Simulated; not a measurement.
Input

```yaml
crystal:
  lattice:
    - [0.0, 1.8351612544, 1.8351612544]
    - [1.8351612544, 0.0, 1.8351612544]
    - [1.8351612544, 1.8351612544, 0.0]
  atoms:
    - { symbol: Ni, position: [0.0, 0.0, 0.0], spin: 0.657 }
hamiltonian:
  xc: blyp
  pseudopotentials:
    kind: paw
    paw:
      Ni: "pseudopotentials/Ni.paw"
basis:
  ecutwfc: 420
  fft_grid_basis: typed
kpoints:
  mp_grid: { grid: [25, 25, 25], shift: [0, 0, 0] }
magnetization:
  spin_polarized: true
scf:
  occupations: { method: fermi_dirac, width: 0.05 }
output:
  stress: true
```

and its output:

```
Engine: dft, x86_64-unknown-linux-gnu
Pseudopotentials: kind: paw
Pseudopotential: Ni, paw, valence charge 18, recommended cutoff 420 eV (normal) 
Functional definition: BLYP
  parameter beta = 0.0042
  parameter a = 0.04918
  parameter b = 0.132
  parameter c = 0.2533
  parameter d = 0.349
  exchange = b88_x(beta = beta)
  correlation = lyp_c(a = a, b = b, c = c, d = d)
Crystal: 1 atoms, lattice volume = 12.361 Å³
Basis set: ecut = 420 eV, 259 PW (Γ), exchange–correlation on 36×36×36 points (8 copies of the dense FFT grid, shifted against one another)
Bands: 14, of which v1, the nominal top of the filled ones, is band 9 counted from 1 (8 counted from 0)
Symmetry: 48 space group operations
Space group: Fm-3m (ITA 225), of the structure as read, at distance tolerance 2.3e-5 Å
Magnetic group: BNS 225.116 (UNI 1618), of the structure as read, at distance tolerance 2.3e-5 Å
k-points: 455 of 15625
Non-local potential: Ni, projectors of the file, l = 0: 3, l = 1: 2, l = 2: 3, l = 3: 1
PAW form: soft (Blöchl's): semilocal exchange-correlation on the pseudo side does not see the compensation charge
PAW frozen core: Ni, regenerated for the run's functional, and the local potential with it (the file was generated under x = pbe(κ = 0.804, μ = 0.2195149727645171), c = pbe(β = 0.06672455060314922))
PAW one-centre angular grid: Ni, 590 points (default); XC on 64 Gauss nodes
Initial density: superposition of atomic densities (chi_scale 0.1, normalization cell)
Starting moments: Σ|m| = 0.657 μB on 1 of 1 site
Initial wavefunctions: pseudopotential atomic-orbital guess
Functional: x = b88, c = lyp
iter 1 solved again at ethr=7.62e-4 eV; its pass at ethr=3.10e-3 eV (dr2=1.37e-1 eV) is discarded
SCF iter   1: F=—  HF=-5847.283049 eV  |F-HF|=—  |Δ(HF+E_count)|=         —  Δρ=6.82e-2 (↑2.68e-2 ↓6.82e-2)  dr2=1.41e-1  dr2_m=2.45e-1  M=0.833 μB ∫|m|=0.900 μB  β_m=0.30  ethr=7.62e-4  ⟨swp⟩=1.0  Hψ=86268  notcnv=0
Mixer restart at iter 1: flushing history
SCF iter   2: F=—  HF=-5847.426951 eV  |F-HF|=—  |Δ(HF+E_count)|=   1.44e-1  Δρ=4.93e-2 (↑4.93e-2 ↓1.15e-2)  dr2=1.81e-1  dr2_m=6.27e-2  M=0.762 μB ∫|m|=0.834 μB  β_m=0.31  ethr=7.62e-4  ⟨swp⟩=2.1  Hψ=21424  notcnv=0
SCF iter   3: F=—  HF=-5847.748229 eV  |F-HF|=—  |Δ(HF+E_count)|=   3.21e-1  Δρ=2.26e-2 (↑2.26e-2 ↓1.43e-2)  dr2=1.11e-2  dr2_m=3.36e-2  M=0.757 μB ∫|m|=0.835 μB  β_m=0.46  ethr=7.62e-4  ⟨swp⟩=2.5  Hψ=25627  notcnv=0  defer=45
SCF iter   4: F=—  HF=-5848.178034 eV  |F-HF|=—  |Δ(HF+E_count)|=   4.30e-1  Δρ=1.76e-2 (↑7.47e-3 ↓1.76e-2)  dr2=4.75e-2  dr2_m=3.84e-3  M=0.685 μB ∫|m|=0.776 μB  β_m=0.73  ethr=6.16e-5  ⟨swp⟩=2.2  Hψ=25555  notcnv=0  defer=347
SCF iter   5: F=—  HF=-5848.246579 eV  |F-HF|=—  |Δ(HF+E_count)|=   6.85e-2  Δρ=8.95e-3 (↑4.36e-3 ↓8.95e-3)  dr2=1.28e-2  dr2_m=7.06e-4  M=0.654 μB ∫|m|=0.747 μB  β_m=0.85  ethr=6.16e-5  ⟨swp⟩=2.1  Hψ=23146  notcnv=0  defer=348
SCF iter   6: F=—  HF=-5848.252076 eV  |F-HF|=—  |Δ(HF+E_count)|=   5.50e-3  Δρ=1.13e-3 (↑2.67e-4 ↓1.13e-3)  dr2=1.42e-4  dr2_m=2.45e-5  M=0.646 μB ∫|m|=0.741 μB  β_m=0.93  ethr=6.16e-5  ⟨swp⟩=2.1  Hψ=21398  notcnv=0  defer=353
SCF iter   7: F=—  HF=-5848.252181 eV  |F-HF|=—  |Δ(HF+E_count)|=   1.05e-4  Δρ=2.95e-4 (↑8.10e-5 ↓2.95e-4)  dr2=1.06e-5  dr2_m=1.42e-6  M=0.645 μB ∫|m|=0.739 μB  β_m=0.96  ethr=7.89e-7  ⟨swp⟩=2.2  Hψ=18110  notcnv=0  defer=353
SCF iter   8: F=—  HF=-5848.252183 eV  |F-HF|=—  |Δ(HF+E_count)|=   1.41e-6  Δρ=8.59e-5 (↑3.02e-5 ↓8.59e-5)  dr2=1.00e-6  dr2_m=9.37e-8  M=0.645 μB ∫|m|=0.739 μB  β_m=0.98  ethr=5.91e-8  ⟨swp⟩=1.8  Hψ=16324  notcnv=0  defer=353
SCF iter   9: F=—  HF=-5848.252183 eV  |F-HF|=—  |Δ(HF+E_count)|=   2.06e-8  Δρ=5.73e-6 (↑1.20e-6 ↓5.73e-6)  dr2=3.04e-9  dr2_m=6.33e-10  M=0.645 μB ∫|m|=0.739 μB  β_m=0.94  ethr=5.55e-9  ⟨swp⟩=2.1  Hψ=16092  notcnv=0  defer=353
SCF iter  10: F=-5848.252183 eV  HF=-5848.252183 eV  |F-HF|=3.93e-10  |Δ(HF+E_count)|=  3.27e-11  Δρ=1.88e-6 (↑6.89e-7 ↓1.88e-6)  dr2=4.93e-10  dr2_m=4.47e-11  M=0.645 μB ∫|m|=0.739 μB  ethr=1.69e-11  ⟨swp⟩=1.9  Hψ=39907  notcnv=0
SCF 1 converged in 10 iterations: F = -5848.252183 eV  dr2 = 4.93e-10
SCF converged after 10 iterations
Magnetization: 0.6446 μB (9.3223 up, 8.6777 down)
Absolute magnetization: 0.7395 μB (∫|ρ↑−ρ↓|, with the PAW one-centre terms)
Spin contamination: 0.0087 ħ² per cell (⟨S²⟩ above its minimum at these occupations)
Per-site moments (μB) at R_I (Å): [(0.6835884955238696, 1.070565348234567)]
Free energy (F): -5848.252183 eV
Harris-Foulkes:  -5848.252183 eV  (|F-HF|=3.93e-10)
Internal energy: -5848.235965 eV  (E = F + TS)
E sigma→0 (E₀):  -5848.244074 eV
Entropy (-TS):   -0.016218 eV (-16.218 meV/atom)
Fermi energy:    15.865216 eV
--- Per-component energies (eV) ---
  E_band       = -319.802427
  E_kinetic    = 281.370896
  E_local      = -3646.646380  (includes V_loc(G=0)·N_el)
  E_nonlocal   = 632.759307
  E_hartree    = 1522.847325
  E_xc         = -82.221928
  E_vxc        = -105.735034  (∫ρ·V_xc dr)
  E_paw        = -1642.354070  (= ΣΔE_a)
  E_vpaw       = -527.244569  (= ΣTr[D̂ρ^β])
  E_aug_tail   = 0.000453  (compensation charges beyond the density's cutoff)
  E_ewald      = -2913.995405
  E_core_change = 0.003837  (= ΣΔE_core)
  E_smearing   = -0.016218  (= −TS)
  E_closure    = -0.000000  (closes the sum)
  Σ components = -5848.252183   (vs F -5848.252183, Δ=0.00e0)
--- Stress (GPa, compression-positive) ---
      -10.761430      -0.000000       0.000000
       -0.000000     -10.761430       0.000000
        0.000000      -0.000000     -10.761430
  P = ⅓ Tr σ = -10.7614 GPa (-107.614 kbar)
```

Cost: the BLYP equation of state behind this took 19 s of wall time on one thread (processor not recorded). The program was a development build.
